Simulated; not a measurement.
The calculation used an electronic-structure code, DFT PBE, scalar-relativistic, plane waves, PAW. Cutoff 420 eV, Γ-centred meshes of about 0.25 Å⁻¹ or finer for metals and 0.3 Å⁻¹ for insulators (2π included), Gaussian smearing. No spin polarisation.

All energies are static (0 K, no zero-point motion).

Compare these two cells of LuIn₂BrO₂, each relaxed at this level.

A. Space group P4/mmm (No. 123), tetragonal, a = 4.443 Å, c = 6.415 Å. Lu is surrounded by 4 O at 2.22 Å, 2 Br at 3.21 Å and 8 In at 3.54 Å; In has 4 O at 2.75 Å, 2 In at 3.17–3.24 Å, 4 Br at 3.52 Å and 4 Lu at 3.54 Å; Br is surrounded by 2 Lu at 3.21 Å and 8 In at 3.52 Å; O is surrounded by 2 Lu at 2.22 Å and 4 In at 2.75 Å.

B. Space group R3m (No. 160), trigonal, a = 3.686 Å, c = 38.085 Å. Lu is surrounded by 1 O at 2.01 Å and 3 O at 2.17 Å; In on its first site is surrounded by 3 O at 2.49 Å; In on its second site is surrounded by 3 Br at 2.89 Å; Br is surrounded by 3 In at 2.89 Å; O on its first site has 3 Lu at 2.17 Å; 1 more site not described.

Question: Which form is favoured at zero pressure, and by what margin per atom?

Answer: B is lower, by 38 meV/atom. A has space group P4/mmm (No. 123), 21.1 Å³/atom and a gap of 0.08 eV on its mesh; B has space group R3m (No. 160), 24.9 Å³/atom and a gap of 0.03 eV. Counting Br or O atoms around In and Lu (for each partner element, those within 1.25 times its shortest distance or 1.15 times the sum of covalent radii, where it is the nearest in units of that sum or under 1.3; a plus sign parts groups by distance over the sum of covalent radii; the shortest distance is added where it exceeds 1.18 times the sum of covalent radii; a slash parts the counts of unlike sites), A has Lu 4+2, In 4 from 2.8 Å and B has Lu 4, In 3/3 from 2.5 Å. Both come from trial cells of a structure search, whose lowest cell (P4mm, 22.2 Å³/atom) lies 98 meV/atom below the lower of the two.

No dispersion correction is applied, so the spacing and binding between layers, chains or molecules are poorly described (R3m), and this can change margins and order among such cells. Small gaps are read on the mesh alone, and bands can cross between its points. Cells relaxed within their symmetry can be saddle points. Some structure types and database cells were kept out of the candidates from the start, so a known form may be missing.

Run times: 3 of the runs behind this (PBE cell relaxation; inputs of 6 atoms) took 2.5 to 27 min of wall time each, on one thread of Intel Xeon at 2.7 GHz. Launch command: `dft run input.yaml --threads 1 --pin off --max-ram 2560MiB --backend cpu --events-out ev --progress --plain --runs-dir out`. The hosts were shared, and the program was a development build.
